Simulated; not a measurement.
Method: DFT PBE, scalar-relativistic, plane waves, PAW. Settings: cutoff 420 eV, Γ-centred meshes spaced at most about 0.3 Å⁻¹, and about 0.25 Å⁻¹ or finer for metals (2π included), Gaussian smearing. No spin polarisation in the final relaxations.

All energies are static (0 K, no zero-point motion).

Two forms of TlF3 were relaxed alike.

1.

Space group Fm-3m (No. 225). a = 5.663 Å, b = 5.663 Å, c = 5.663 Å, α = 90.00°, β = 90.00°, γ = 90.00°
```json
{"atom": "Tl", "site": "4a", "symmetry": "m-3m", "x": "0.0000", "y": "0.0000", "z": "0.0000"}
{"atom": "F", "site": "8c", "symmetry": "-43m", "x": "0.2500", "y": "0.7500", "z": "0.7500"}
{"atom": "F", "site": "4b", "symmetry": "m-3m", "x": "0.5000", "y": "0.0000", "z": "0.0000"}
```

2.

Space group Cc (No. 9). a = 5.130 Å, b = 8.641 Å, c = 5.582 Å, α = 90.00°, β = 94.74°, γ = 90.00°
```csv
atom,site,symmetry,x,y,z
Tl,4a,1,0.5002,0.3330,0.0011
F,4a,1,0.1560,0.0413,0.8287
F,4a,1,0.6575,0.2022,0.7061
F,4a,1,0.6848,0.1388,0.2089
```

**Question.** Which form is favoured at zero pressure, and by what margin per atom?

**Answer.** Cell 2 is lower, by 0.37 eV/atom. Cell 1 has the BiF3 (D0_3) type, space group Fm-3m (No. 225), 11.4 Å³/atom and no gap on its mesh; cell 2 has space group Cc (No. 9), 15.4 Å³/atom and a gap of 1.63 eV. Counting F atoms around Tl (those within 1.25 times the shortest such distance or 1.15 times the sum of covalent radii; a plus sign parts nearer from farther groups; the shortest distance is added where it is long for a bond), cell 1 has Tl 8+6 from 2.5 Å and cell 2 has Tl 6. The lower one is the more open, so pressure narrows the difference. Both come from invented guesses. The part of the Crystallography Open Database at hand lists TlF3 in space group No. 62, which no cell shown has.

Spin–orbit coupling, which can matter for Tl, is left out. Kohn–Sham gaps at this level usually fall short of measured ones. The missing spin–orbit coupling can work the other way here. The zero gap of Fm-3m may come from the functional, which often closes small gaps. Cells relaxed within their symmetry can be saddle points. The Cc cell of TlF3 came from shaking the Fm-3m one.

Timing: of two of the runs behind this (PBE cell relaxation; inputs of 4 to 8 atoms), the shorter took 12 s of wall time and the longer 2.3 min, on one thread of Intel Xeon Platinum 8488C (Sapphire Rapids). Launch command: `dft run input.yaml --threads 1 --pin off --max-ram 2048MiB --backend cpu --events-out ev --progress --plain --runs-dir out`. The hosts were shared with other jobs. The program was a development build.
